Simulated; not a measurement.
**The perfect (4,0) SiC nanotube**

Aim: is the (4,0) SiC nanotube a metal or a semiconductor?

Program: an electronic-structure code. Level of theory: DFT PBE, plane waves, PAW; relaxation of a wire's period, in the first sound run; inputs show where later runs differ. Results are calculated unless marked as measured.

### Step 1. The structure

The cell holds 16 atoms: 8 Si and 8 C. Its edges and angles: a = 10.748 Å, b = 10.748 Å, c = 5.370 Å, α = 90.0°, β = 90.0°, γ = 90.0°. Vacuum lies along a and b. The structure's axis is c.

### Step 2. The relaxed wire

Band widths follow the bond lengths, so the wire is relaxed first. The atoms and the third cell vector are free; the box across stays fixed as vacuum. A Fermi-Dirac smearing is set since the result may be a metal. The pressure printed is a third of the stress's trace over the whole box, vacuum included; only the stress along the axis is relaxed.

Contents of input.yaml:

```yaml
crystal:
  lattice:
    - [10.748, 0.0, 0.0]
    - [0.0, 10.748, 0.0]
    - [0.0, 0.0, 5.37]
  atoms:
    - { symbol: Si, position: [0.316337923, 0.499977433, 0.0] }
    - { symbol: Si, position: [0.499977433, 0.683616942, 0.0] }
    - { symbol: Si, position: [0.499977433, 0.316337923, 0.0] }
    - { symbol: Si, position: [0.683616942, 0.499977433, 0.0] }
    - { symbol: C, position: [0.316337923, 0.499977433, 0.333333333] }
    - { symbol: C, position: [0.499977433, 0.683616942, 0.333333333] }
    - { symbol: C, position: [0.499977433, 0.316337923, 0.333333333] }
    - { symbol: C, position: [0.683616942, 0.499977433, 0.333333333] }
    - { symbol: Si, position: [0.37012469, 0.629830175, 0.5] }
    - { symbol: Si, position: [0.37012469, 0.37012469, 0.5] }
    - { symbol: Si, position: [0.629830175, 0.629830175, 0.5] }
    - { symbol: Si, position: [0.629830175, 0.37012469, 0.5] }
    - { symbol: C, position: [0.37012469, 0.629830175, 0.833333333] }
    - { symbol: C, position: [0.37012469, 0.37012469, 0.833333333] }
    - { symbol: C, position: [0.629830175, 0.629830175, 0.833333333] }
    - { symbol: C, position: [0.629830175, 0.37012469, 0.833333333] }
kpoints:
  mp_grid: { grid: [1, 1, 15] }
scf:
  occupations: { method: fermi_dirac, width: 0.05 }
hamiltonian:
  xc: pbe
relax:
  cell: { fix: [a, b, alpha, beta, gamma] }
  max_steps: 45
  f_tol: 0.03
```

Launch:

```bash
$ dft run input.yaml --threads 4 --pin off --max-ram 16384MiB --backend cpu --events-out ev --progress --plain --runs-dir out
```

Numbers of over 12 decimals in the logs are rounded to 6 here.

What it wrote:

```text
Engine: dft, aarch64-unknown-linux-gnu
Pseudopotentials: kind: paw
Pseudopotential: Si, paw, valence charge 4, recommended cutoff 420 eV (normal), Si.paw
Pseudopotential: C, paw, valence charge 4, recommended cutoff 420 eV (normal), C.paw
Functional definition: PBE
  parameter kappa = 0.804
  parameter beta = 0.066725
  exchange = pbe_x(kappa = kappa, mu = beta*pi^2/3)
  correlation = pbe_c(beta = beta)
Crystal: 16 atoms, lattice volume = 620.340 Å³
Basis set: ecut = 420 eV, 12069 PW (Γ), exchange–correlation on 144×144×72 points (8 copies of the dense FFT grid, shifted against one another)
Bands: 48, of which v1, the nominal top of the filled ones, is band 32 counted from 1 (31 counted from 0)
Symmetry: 8 space group operations
Space group: P4mm (ITA 99), of the structure as read, at distance tolerance 8.5e-5 Å
k-points: 8 of 15 (time reversal used)
Non-local potential: Si, projectors of the file, l = 0: 2, l = 1: 2, l = 2: 2
Non-local potential: C, projectors of the file, l = 0: 2, l = 1: 2, l = 2: 1
PAW form: soft (Blöchl's): semilocal exchange-correlation on the pseudo side does not see the compensation charge
PAW one-centre angular grid: Si, 110 points (default); XC on 64 Gauss nodes
PAW one-centre angular grid: C, 110 points (default); XC on 64 Gauss nodes
Initial density: superposition of atomic densities (neutral atoms: chi_scale 0, normalization atom), corrected by the library's trained network
Initial wavefunctions: pseudopotential atomic-orbital guess
Functional: x = pbe(κ = 0.804, μ = 0.219515), c = pbe(β = 0.066725)
SCF iter   1: F=—  HF=-7080.882208 eV  |F-HF|=—  |Δ(HF+E_count)|=         —  Δρ=4.40e-3  dr2=1.45e-1  ethr=1.77e-3  ⟨swp⟩=8.5  Hψ=2315  notcnv=0  defer=47
preconditioner: auto → LDOS  [insulator: Δε(μ)=0.191 eV  Ē_g=9.639 eV  σ=0.050 eV  W_gap=0.51  n_scr=78 (ndim 8)  ℏωp=11.9 eV  f_vac=0.555  D(μ)=13.19/eV (n_scr^D=78)  ε∞_Penn≈2.5  β→1.0]
SCF iter   2: F=—  HF=-7080.865875 eV  |F-HF|=—  |Δ(HF+E_count)|=   1.63e-2  Δρ=1.96e-3  dr2=1.64e-2  ethr=2.26e-4  ⟨swp⟩=3.4  Hψ=766  notcnv=0  defer=57
SCF iter   3: F=—  HF=-7080.870716 eV  |F-HF|=—  |Δ(HF+E_count)|=   4.84e-3  Δρ=9.71e-4  dr2=9.38e-3  ethr=2.57e-5  ⟨swp⟩=2.0  Hψ=640  notcnv=0  defer=57
SCF iter   4: F=—  HF=-7080.869236 eV  |F-HF|=—  |Δ(HF+E_count)|=   1.48e-3  Δρ=3.06e-4  dr2=5.70e-4  ethr=1.47e-5  ⟨swp⟩=3.0  Hψ=626  notcnv=0  defer=57
SCF iter   5: F=—  HF=-7080.869320 eV  |F-HF|=—  |Δ(HF+E_count)|=   8.43e-5  Δρ=5.99e-5  dr2=3.51e-5  ethr=8.91e-7  ⟨swp⟩=2.2  Hψ=543  notcnv=0  defer=57
SCF iter   6: F=—  HF=-7080.870108 eV  |F-HF|=—  |Δ(HF+E_count)|=   7.88e-4  Δρ=1.96e-5  dr2=3.60e-6  ethr=5.48e-8  ⟨swp⟩=2.0  Hψ=588  notcnv=0  defer=57
SCF iter   7: F=—  HF=-7080.870109 eV  |F-HF|=—  |Δ(HF+E_count)|=   4.57e-7  Δρ=7.70e-6  dr2=7.00e-7  ethr=5.63e-9  ⟨swp⟩=2.0  Hψ=569  notcnv=0  defer=57
SCF iter   8: F=-7080.870109 eV  HF=-7080.870109 eV  |F-HF|=2.41e-8  |Δ(HF+E_count)|=   4.61e-8  Δρ=2.24e-6  dr2=5.43e-8  ethr=1.56e-10  ⟨swp⟩=4.0  Hψ=1667  notcnv=0
SCF 1 converged in 8 iterations: F = -7080.870109 eV  dr2 = 5.43e-8
  greatest PAW one-centre occupation: 0.662 electrons in one spin orbital (limit 2), on the C atom at site 15 (counted from 0), in its partial waves of l = 0
relax step   1: F+E_penalty+E_count = -7080.87010853 eV  Δ(F+E_penalty+E_count) = +0.000e0 eV  max|allowed force component| = 2.155e0 eV/Å  Δτ_max = 0.0000 Å  P = +3.716 GPa  Ω = 620.340 Å³  fix = [a, b, alpha, beta, gamma]  reactions: a +5.035, b +5.035 GPa  (8 SCF iters, dr2 threshold 1.00e-7 eV, accepted)
Crystal: 16 atoms, lattice volume = 612.941 Å³
Basis set: ecut = 420 eV, 11901 PW (Γ), exchange–correlation on 144×144×72 points (8 copies of the dense FFT grid, shifted against one another)
Initial density: handed on by an earlier stage of this run
Initial wavefunctions: those handed on with the density
iter 1 solved again at ethr=2.59e-3 eV; its pass at ethr=3.10e-3 eV (dr2=1.66e0 eV) is discarded
SCF iter   1: F=—  HF=-7082.749167 eV  |F-HF|=—  |Δ(HF+E_count)|=         —  Δρ=1.26e-2  dr2=1.65e0  ethr=2.59e-3  ⟨swp⟩=2.4  Hψ=1693  notcnv=0
preconditioner: auto → LDOS  [metal: Δε(μ)=0.145 eV  Ē_g=9.576 eV  σ=0.050 eV  W_gap=0.48  n_scr=78 (ndim 8)  ℏωp=12.0 eV  f_vac=0.540  D(μ)=10.58/eV (n_scr^D=70)  β→1.0]
SCF iter   2: F=—  HF=-7082.364381 eV  |F-HF|=—  |Δ(HF+E_count)|=   3.85e-1  Δρ=7.76e-3  dr2=5.33e-1  ethr=2.58e-3  ⟨swp⟩=3.6  Hψ=894  notcnv=0  defer=1
SCF iter   3: F=—  HF=-7082.268995 eV  |F-HF|=—  |Δ(HF+E_count)|=   9.54e-2  Δρ=1.04e-3  dr2=1.12e-2  ethr=8.33e-4  ⟨swp⟩=3.0  Hψ=780  notcnv=0  defer=23
SCF iter   4: F=—  HF=-7082.269202 eV  |F-HF|=—  |Δ(HF+E_count)|=   2.08e-4  Δρ=3.28e-4  dr2=1.08e-3  ethr=1.74e-5  ⟨swp⟩=2.0  Hψ=720  notcnv=0  defer=30
SCF iter   5: F=—  HF=-7082.269805 eV  |F-HF|=—  |Δ(HF+E_count)|=   6.02e-4  Δρ=7.56e-5  dr2=5.62e-5  ethr=1.69e-6  ⟨swp⟩=2.9  Hψ=674  notcnv=0  defer=30
SCF iter   6: F=—  HF=-7082.269826 eV  |F-HF|=—  |Δ(HF+E_count)|=   2.09e-5  Δρ=2.16e-5  dr2=2.99e-6  ethr=8.78e-8  ⟨swp⟩=2.6  Hψ=644  notcnv=0  defer=30
SCF iter   7: F=-7082.269827 eV  HF=-7082.269827 eV  |F-HF|=1.66e-7  |Δ(HF+E_count)|=   1.25e-6  Δρ=5.92e-6  dr2=3.76e-7  ethr=2.50e-9  ⟨swp⟩=5.0  Hψ=1405  notcnv=0
SCF 2 converged in 7 iterations: F = -7082.269827 eV  dr2 = 3.76e-7
  greatest PAW one-centre occupation: 0.654 electrons in one spin orbital (limit 2), on the C atom at site 15 (counted from 0), in its partial waves of l = 0
relax step   2: F+E_penalty+E_count = -7082.26982674 eV  Δ(F+E_penalty+E_count) = -1.400e0 eV  max|allowed force component| = 9.729e-1 eV/Å  Δτ_max = 0.1230 Å  P = +1.339 GPa  Ω = 612.941 Å³  energy of the carried Pulay correction = +3.317e-3 eV  fix = [a, b, alpha, beta, gamma]  reactions: a +1.903, b +1.903 GPa  (7 SCF iters, dr2 threshold 1.60e-6 eV, accepted)
Crystal: 16 atoms, lattice volume = 602.776 Å³
Basis set: ecut = 420 eV, 11725 PW (Γ), exchange–correlation on 144×144×72 points (8 copies of the dense FFT grid, shifted against one another)
SCF iter   1: F=—  HF=-7083.015860 eV  |F-HF|=—  |Δ(HF+E_count)|=         —  Δρ=1.31e-2  dr2=2.10e0  ethr=3.10e-3  ⟨swp⟩=5.6  Hψ=1382  notcnv=0  defer=28
preconditioner: auto → LDOS  [metal: Δε(μ)=0.101 eV  Ē_g=9.713 eV  σ=0.050 eV  W_gap=0.41  n_scr=78 (ndim 8)  ℏωp=12.1 eV  f_vac=0.543  D(μ)=7.49/eV (n_scr^D=38)  β→1.0]
SCF iter   2: F=—  HF=-7082.576933 eV  |F-HF|=—  |Δ(HF+E_count)|=   4.39e-1  Δρ=7.26e-3  dr2=5.17e-1  ethr=3.10e-3  ⟨swp⟩=3.0  Hψ=762  notcnv=0  defer=60
SCF iter   3: F=—  HF=-7082.502852 eV  |F-HF|=—  |Δ(HF+E_count)|=   7.41e-2  Δρ=9.90e-4  dr2=1.18e-2  ethr=8.08e-4  ⟨swp⟩=3.0  Hψ=616  notcnv=0  defer=60
SCF iter   4: F=—  HF=-7082.502029 eV  |F-HF|=—  |Δ(HF+E_count)|=   8.23e-4  Δρ=2.91e-4  dr2=8.53e-4  ethr=1.84e-5  ⟨swp⟩=2.0  Hψ=624  notcnv=0  defer=60
SCF iter   5: F=—  HF=-7082.502980 eV  |F-HF|=—  |Δ(HF+E_count)|=   9.51e-4  Δρ=9.17e-5  dr2=1.21e-4  ethr=1.33e-6  ⟨swp⟩=2.4  Hψ=584  notcnv=0  defer=60
SCF iter   6: F=—  HF=-7082.502970 eV  |F-HF|=—  |Δ(HF+E_count)|=   1.01e-5  Δρ=3.23e-5  dr2=9.20e-6  ethr=1.89e-7  ⟨swp⟩=2.5  Hψ=559  notcnv=0  defer=60
SCF iter   7: F=-7082.502972 eV  HF=-7082.502972 eV  |F-HF|=3.07e-7  |Δ(HF+E_count)|=   2.32e-6  Δρ=1.14e-5  dr2=1.09e-6  ethr=2.50e-9  ⟨swp⟩=5.0  Hψ=1449  notcnv=0
SCF 3 converged in 7 iterations: F = -7082.502972 eV  dr2 = 1.09e-6
  greatest PAW one-centre occupation: 0.657 electrons in one spin orbital (limit 2), on the C atom at site 15 (counted from 0), in its partial waves of l = 0
relax step   3: F+E_penalty+E_count = -7082.50297178 eV  Δ(F+E_penalty+E_count) = -2.331e-1 eV  max|allowed force component| = 3.928e-1 eV/Å  Δτ_max = 0.1342 Å  P = +0.242 GPa  Ω = 602.776 Å³  energy of the carried Pulay correction = +7.940e-3 eV  fix = [a, b, alpha, beta, gamma]  reactions: a -0.014, b -0.014 GPa  (7 SCF iters, dr2 threshold 1.60e-6 eV, accepted)
[...]
relax step   4: F+E_penalty+E_count = -7082.62918051 eV  Δ(F+E_penalty+E_count) = -1.262e-1 eV  max|allowed force component| = 6.866e-2 eV/Å  Δτ_max = 0.0481 Å  P = +0.025 GPa  Ω = 609.880 Å³  energy of the carried Pulay correction = +4.702e-3 eV  fix = [a, b, alpha, beta, gamma]  reactions: a +0.170, b +0.170 GPa  (6 SCF iters, dr2 threshold 1.60e-6 eV, accepted)
[...]
relax step   5: F+E_penalty+E_count = -7082.63197475 eV  Δ(F+E_penalty+E_count) = -2.794e-3 eV  max|allowed force component| = 2.959e-2 eV/Å  Δτ_max = 0.0048 Å  P = +0.038 GPa  Ω = 608.644 Å³  energy of the carried Pulay correction = +5.262e-3 eV  fix = [a, b, alpha, beta, gamma]  reactions: a +0.070, b +0.070 GPa  (5 SCF iters, dr2 threshold 2.95e-7 eV, accepted)
Initial wavefunctions: pseudopotential atomic-orbital guess (no wavefunctions were taken with the density)
iter 1 solved again at ethr=8.30e-8 eV; its pass at ethr=3.10e-3 eV (dr2=5.31e-5 eV) is discarded
SCF iter   1: F=—  HF=-7082.626660 eV  |F-HF|=—  |Δ(HF+E_count)|=         —  Δρ=4.60e-5  dr2=2.05e-6  ethr=8.30e-8  ⟨swp⟩=8.4  Hψ=4174  notcnv=0  defer=6
preconditioner: auto → LDOS  [insulator: Δε(μ)=0.172 eV  Ē_g=9.701 eV  σ=0.050 eV  W_gap=0.51  n_scr=78 (ndim 8)  ℏωp=12.0 eV  f_vac=0.544  D(μ)=10.55/eV (n_scr^D=70)  ε∞_Penn≈2.5  β→1.0]
SCF iter   2: F=—  HF=-7082.627400 eV  |F-HF|=—  |Δ(HF+E_count)|=   7.41e-4  Δρ=7.78e-6  dr2=3.44e-7  ethr=3.21e-9  ⟨swp⟩=2.8  Hψ=771  notcnv=0  defer=2
SCF iter   3: F=—  HF=-7082.627400 eV  |F-HF|=—  |Δ(HF+E_count)|=   4.07e-8  Δρ=2.08e-6  dr2=2.47e-8  ethr=5.38e-10  ⟨swp⟩=2.0  Hψ=624  notcnv=0  defer=2
SCF iter   4: F=—  HF=-7082.627400 eV  |F-HF|=—  |Δ(HF+E_count)|=   5.44e-9  Δρ=5.64e-7  dr2=2.65e-9  ethr=3.87e-11  ⟨swp⟩=2.1  Hψ=593  notcnv=0  defer=2
SCF iter   5: F=—  HF=-7082.627400 eV  |F-HF|=—  |Δ(HF+E_count)|=   1.10e-9  Δρ=2.30e-7  dr2=4.38e-10  ethr=4.14e-12  ⟨swp⟩=2.5  Hψ=577  notcnv=0  defer=2
SCF iter   6: F=-7082.627400 eV  HF=-7082.627400 eV  |F-HF|=7.28e-12  |Δ(HF+E_count)|=  6.00e-11  Δρ=5.56e-8  dr2=3.38e-11  ethr=1.00e-12  ⟨swp⟩=5.0  Hψ=1396  notcnv=0
SCF 6 converged in 6 iterations: F = -7082.627400 eV  dr2 = 3.38e-11
relax step   6: F+E_penalty+E_count = -7082.62740012 eV  Δ(F+E_penalty+E_count) = +4.575e-3 eV  max|allowed force component| = 2.956e-2 eV/Å  Δτ_max = 0.0000 Å  P = +0.030 GPa  Ω = 608.644 Å³  fix = [a, b, alpha, beta, gamma]  reactions: a +0.068, b +0.068 GPa  stress off target by 4.65e-2 GPa on what of the cell is left free  SCF on the basis re-selected at this cell (its energy is not comparable with the rows above)  (6 SCF iters)
basis re-selected at this cell: Δ(F+E_penalty+E_count) = +4.575e-3 eV, ΔP = -0.008 GPa vs the last step (what re-selecting the basis moved, of the pressure what is left beyond the Pulay correction that the steps carried, after the strain that the cell walked since its last selection, with what the two solves' SCF thresholds leave and, on support functions, any second-order correction that the steps lacked; it is no m [...]
SCF converged after 6 iterations
Free energy (F): -7082.627400 eV
Harris-Foulkes:  -7082.627400 eV  (|F-HF|=7.28e-12)
Internal energy: -7082.538525 eV  (E = F + TS)
E sigma→0 (E₀):  -7082.582963 eV
Entropy (-TS):   -0.088875 eV (-5.555 meV/atom)
Fermi energy:    -1.268565 eV
--- Per-component energies (eV) ---
  E_band       = -440.303207
  E_kinetic    = 1049.296754
  E_local      = -7979.364718  (includes V_loc(G=0)·N_el)
  E_nonlocal   = 419.407954
  E_hartree    = 3495.911549
  E_xc         = -826.413713
  E_vxc        = -850.282611  (∫ρ·V_xc dr)
  E_paw        = -4894.613533  (= ΣΔE_a)
  E_vpaw       = -71.183522  (= ΣTr[D̂ρ^β])
  E_aug_tail   = 0.000113  (compensation charges beyond the density's cutoff)
  E_ewald      = 1653.237069
  E_smearing   = -0.088875  (= −TS)
  E_closure    = -0.000000  (closes the sum)
  Σ components = -7082.627400   (vs F -7082.627400, Δ=0.00e0)
--- Forces (eV/Å), atoms counted from 1 ---
  atom   1  Si    -0.00944261    -0.00000000     0.02799593
  atom   2  Si     0.00000000     0.00944261     0.02799593
  atom   3  Si     0.00000000    -0.00944261     0.02799593
  atom   4  Si     0.00944261    -0.00000000     0.02799593
  atom   5  C     -0.01451718     0.00000000    -0.02899558
  atom   6  C     -0.00000000     0.01451718    -0.02899558
  atom   7  C     -0.00000000    -0.01451718    -0.02899558
  atom   8  C      0.01451718     0.00000000    -0.02899558
  atom   9  Si    -0.00753718     0.00753718     0.02956461
  atom  10  Si    -0.00753718    -0.00753718     0.02956461
  atom  11  Si     0.00753718     0.00753718     0.02956461
  atom  12  Si     0.00753718    -0.00753718     0.02956461
  atom  13  C     -0.01081505     0.01081505    -0.02855831
  atom  14  C     -0.01081505    -0.01081505    -0.02855831
  atom  15  C      0.01081505     0.01081505    -0.02855831
  atom  16  C      0.01081505    -0.01081505    -0.02855831
  max |Σ_I F_I| component: 2.66e-5 eV/Å
--- Stress (GPa, compression-positive) ---
        0.068280      -0.000000       0.000000
       -0.000000       0.068280       0.000000
        0.000000       0.000000      -0.046490
  P = ⅓ Tr σ = 0.0300 GPa (0.300 kbar)
--- Relaxed structure (5 steps of the walk, 5 accepted, 1 SCFs on fresh bases) ---
  F+E_penalty+E_count = -7082.62740012 eV   max|allowed force component| = 2.956e-2 eV/Å   (the final SCF, on the basis selected at the relaxed cell)
  cell:  # Å, volume = 608.6444 Å³
    - [10.748, 0.0, 0]
    - [0.0, 10.748, 0.0]
    - [0, 0.0, 5.268759]
  atoms:
    - { symbol: Si, position: [0.316319, 0.499977, -0.00175794] }
    - { symbol: Si, position: [0.499977, 0.683636, -0.00175794] }
    - { symbol: Si, position: [0.499977, 0.316319, -0.00175794] }
    - { symbol: Si, position: [0.683636, 0.499977, -0.00175794] }
    - { symbol: C, position: [0.296451, 0.499977, 0.335497] }
    - { symbol: C, position: [0.499977, 0.703503, 0.335497] }
    - { symbol: C, position: [0.499977, 0.296451, 0.335497] }
    - { symbol: C, position: [0.703503, 0.499977, 0.335497] }
    - { symbol: Si, position: [0.370349, 0.629606, 0.497618] }
    - { symbol: Si, position: [0.370349, 0.370349, 0.497618] }
    - { symbol: Si, position: [0.629606, 0.629606, 0.497618] }
    - { symbol: Si, position: [0.629606, 0.370349, 0.497618] }
    - { symbol: C, position: [0.356420, 0.643535, 0.835310] }
    - { symbol: C, position: [0.356420, 0.356420, 0.835310] }
    - { symbol: C, position: [0.643535, 0.643535, 0.835310] }
    - { symbol: C, position: [0.643535, 0.356420, 0.835310] }
```

It took 32 s on 4 threads of Arm Neoverse V1, shared host; peak memory 1 GiB.

The steps of the relaxation:

| step | energy less that of the first step (eV) | largest force component (eV/Å) | pressure (GPa) | volume (Å³) |
| --- | --- | --- | --- | --- |
| 1 | 0.0000 | 2.1554 | 3.72 | 620.34 |
| 2 | -1.3997 | 0.9729 | 1.34 | 612.94 |
| 3 | -1.6329 | 0.3928 | 0.24 | 602.78 |
| 4 | -1.7591 | 0.0687 | 0.03 | 609.88 |
| 5 | -1.7619 | 0.0296 | 0.04 | 608.64 |
| 6* | -1.7573 | 0.0296 | 0.03 | 608.64 |

Relaxation steps marked * repeat the geometry before them on a plane-wave basis chosen anew for their cell, so energy and pressure can jump there.

Forces are held to the 8 operations that the run works with; a distortion that breaks them can't arise in this run.

| cell as run | before | after | change |
| --- | --- | --- | --- |
| c (Å) | 5.370 | 5.269 | -1.9 % |

The atoms that moved most (Å, along periodic axes as changes of fractional coordinates times the final cell, across vacuum about the mean position):

```csv
atom,dx,dy,dz,length
C8,0.214,0.000,0.011,0.214
C6,0.000,0.214,0.011,0.214
C7,0.000,-0.214,0.011,0.214
C5,-0.214,0.000,0.011,0.214
C15,0.147,0.147,0.010,0.209
C13,-0.147,0.147,0.010,0.209
C16,0.147,-0.147,0.010,0.209
C14,-0.147,-0.147,0.010,0.209
```

Final coordinates:

```cif
data_structure
_symmetry_space_group_name_H-M 'P 1'
_symmetry_Int_Tables_number 1
_cell_length_a 10.7480
_cell_length_b 10.7480
_cell_length_c 5.2688
_cell_angle_alpha 90.000
_cell_angle_beta 90.000
_cell_angle_gamma 90.000
_cell_volume 608.64
loop_
_atom_site_label
_atom_site_type_symbol
_atom_site_fract_x
_atom_site_fract_y
_atom_site_fract_z
_atom_site_occupancy
Si1 Si 0.31632 0.49998 0.99824 1
Si2 Si 0.49998 0.68364 0.99824 1
Si3 Si 0.49998 0.31632 0.99824 1
Si4 Si 0.68364 0.49998 0.99824 1
C5 C 0.29645 0.49998 0.33550 1
C6 C 0.49998 0.70350 0.33550 1
C7 C 0.49998 0.29645 0.33550 1
C8 C 0.70350 0.49998 0.33550 1
Si9 Si 0.37035 0.62961 0.49762 1
Si10 Si 0.37035 0.37035 0.49762 1
Si11 Si 0.62961 0.62961 0.49762 1
Si12 Si 0.62961 0.37035 0.49762 1
C13 C 0.35642 0.64354 0.83531 1
C14 C 0.35642 0.35642 0.83531 1
C15 C 0.64354 0.64354 0.83531 1
C16 C 0.64354 0.35642 0.83531 1
```

This step gave:

```
energy at zero smearing    : -7082.5830 eV
cell length along the wire : 5.269 Å
```

The cell's length comes to 5.269 Å with spin left out.

(Part 1 of 3 ends here.)

[Logs are printed without paths, hosts, clocks, repeated set-up lines and the standing remarks that a program may print on its own settings, such as how far it seeks lower states.]

[Hosts, paths, dates, database ids (printed as entryN), source tags and the programs' standing remarks are cut or masked in the printed files.]
